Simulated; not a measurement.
Method: DFT PBE, scalar-relativistic, plane waves, PAW. The screen uses 420 eV, coarse Γ-centred meshes (up to 0.6 Å⁻¹ on the start cell), Gaussian smearing of 0.15 eV, tolerances of 0.08 eV/Å and 0.8 GPa and 16 steps at most, with the symmetry of each start kept. No spin polarisation. Energies are free energies per atom, good to about 0.1 eV/atom between metallic cells, end volumes are rough, and groups of ends are read at 0.1 Å.

Two unrelaxed guesses for GaSn₃Te₃N:

A.

Space group P4/mmm (No. 123). a = 3.797 Å, b = 3.797 Å, c = 12.173 Å, α = 90.00°, β = 90.00°, γ = 90.00°
```
atom  site  symmetry       x       y       z
  Ga    1a     4/mmm  0.0000  0.0000  0.0000
  Sn    2g       4mm  0.0000  0.0000  0.2711
  Sn    1d     4/mmm  0.5000  0.5000  0.5000
  Te    2h       4mm  0.5000  0.5000  0.2682
  Te    1b     4/mmm  0.0000  0.0000  0.5000
   N    1c     4/mmm  0.5000  0.5000  0.0000
```

B.

Space group P4mm (No. 99). a = 5.728 Å, b = 5.728 Å, c = 7.512 Å, α = 90.00°, β = 90.00°, γ = 90.00°
| atom | site | symmetry | x | y | z |
| --- | --- | --- | --- | --- | --- |
| Ga | 1a | 4mm | 0.0000 | 0.0000 | 0.8020 |
| Sn | 1b | 4mm | 0.5000 | 0.5000 | 0.8848 |
| Sn | 2c | 2mm. | 0.5000 | 0.0000 | 0.9451 |
| Te | 2c | 2mm. | 0.5000 | 0.0000 | 0.4345 |
| Te | 1a | 4mm | 0.0000 | 0.0000 | 0.1780 |
| N | 1b | 4mm | 0.5000 | 0.5000 | 0.4306 |

**Question.** Does the order of the two change on relaxation?

**Answer.** As given, B is lower by 0.34 eV/atom. Relaxed, B is lower by 0.18 eV/atom, so the order holds. A goes from P4/mmm at 21.9 Å³/atom to P4/mmm at 27.6 Å³/atom and gains 0.77 eV/atom. B goes from P4mm at 30.8 Å³/atom to P4mm at 29.3 Å³/atom and gains 0.62 eV/atom. The closest pair in A goes from Ga–N and Sn–Te at 2.68 Å to Te–N at 2.43 Å. The closest pair in B goes from Ga–Te at 2.82 Å to Sn–N at 2.06 Å. At the end: the shortest distance is 2.43 Å (Te–N) in A and 2.06 Å (Sn–N) in B. The lowest end among all the guesses of this search lies 0.25 eV/atom under the better of the two.

These runs have no spin–orbit coupling, which can matter for Te.

Of two of the runs behind this (PBE cell relaxation; inputs of 8 atoms), the shorter took 36 s of wall time and the longer 1.8 min, on one thread of Intel Xeon Platinum 8175M (Skylake/Cascade Lake). Launch command: `dft run input.yaml --threads 1 --pin off --max-ram 2560MiB --backend cpu --events-out ev --progress --plain --runs-dir out`. The hosts were shared, so the times are rough. The program was a development build.
